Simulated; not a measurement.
Computed with DFT PBE, scalar-relativistic, plane waves, PAW. Cutoff 420 eV, Γ-centred meshes of about 0.25 Å⁻¹ or finer for metals and 0.3 Å⁻¹ for insulators (2π included), Gaussian smearing. No spin polarisation.

Temperature and zero-point effects are left out.

Two forms of Ba3As2 were relaxed alike.

A.

```xyz
10
Lattice="9.0960 0.0000 0.0000 0.0000 9.0960 0.0000 0.0000 0.0000 4.3874" Properties=species:S:1:pos:R:3 pbc="T T T"
Ba    4.5480    4.5480    0.0000
Ba    0.0000    0.0000    0.0000
Ba    5.7663    1.2183    2.1937
Ba    3.3297    7.8777    2.1937
Ba    1.2183    3.3297    2.1937
Ba    7.8777    5.7663    2.1937
As    1.5430    6.0909    0.0000
As    7.5530    3.0050    0.0000
As    6.0909    7.5530    0.0000
As    3.0050    1.5430    0.0000
```

B.

```xyz
5
Lattice="4.0401 2.3326 3.9445 -4.0401 2.3326 3.9445 0.0000 -4.6651 3.9445" Properties=species:S:1:pos:R:3 pbc="T T T"
Ba    1.6901    2.3326    3.9445
Ba   -2.8651    0.2974    3.9445
Ba    1.1750   -2.6300    3.9445
As    0.0000    0.0000    9.4568
As    0.0000    0.0000    2.3766
```

Task: Which form is favoured at zero pressure, and by what margin per atom?

Result: A is lower, by 27 meV/atom. A has space group P4/mbm (No. 127), 36.3 Å³/atom and no gap on its mesh; B has space group R32 (No. 155), 44.6 Å³/atom and a gap of 0.50 eV. Counting As atoms around Ba (those within 1.25 times the shortest such distance or 1.15 times the sum of covalent radii; a slash parts the counts of unlike sites), A has Ba 4/6 and B has Ba 4. The denser one is the lower, and pressure would at first widen the difference. In A, Ba on a site of symmetry 4/m is surrounded by 4 As at 3.38 Å and 10 Ba at 4.17–4.39 Å; Ba on a site of symmetry m2m has 6 As at 3.35–3.54 Å, 1 Ba at 3.45 Å, 4 Ba at 4.17 Å and 2 Ba at 4.39 Å; As has 8 Ba at 3.35–3.54 Å. In B, Ba is surrounded by 4 As at 3.28–3.34 Å and 4 Ba at 3.99–4.07 Å; As is surrounded by 6 Ba at 3.28–3.34 Å. Both come from trial cells of a structure search, whose lowest cell (P-3m1, 38.5 Å³/atom) lies 85 meV/atom below the lower of the two.

Kohn–Sham gaps at this level usually fall short of measured ones. The zero gap of P4/mbm may come from the functional, which often closes small gaps, or the cell may be a true semimetal. Cells relaxed within their symmetry can be saddle points. Some types were kept out of the candidates beforehand, so the set may lack a known form.

Cost: 3 of the runs behind this (PBE cell relaxation; inputs of 5 to 10 atoms) needed 39 s to 4.9 min of wall time each, on one thread of Intel Xeon Platinum 8259CL (Skylake/Cascade Lake). Launch command: `dft run input.yaml --threads 1 --pin off --max-ram 2560MiB --backend cpu --events-out ev --progress --plain --runs-dir out`. The hosts were shared, so the times are rough. The program was a development build.
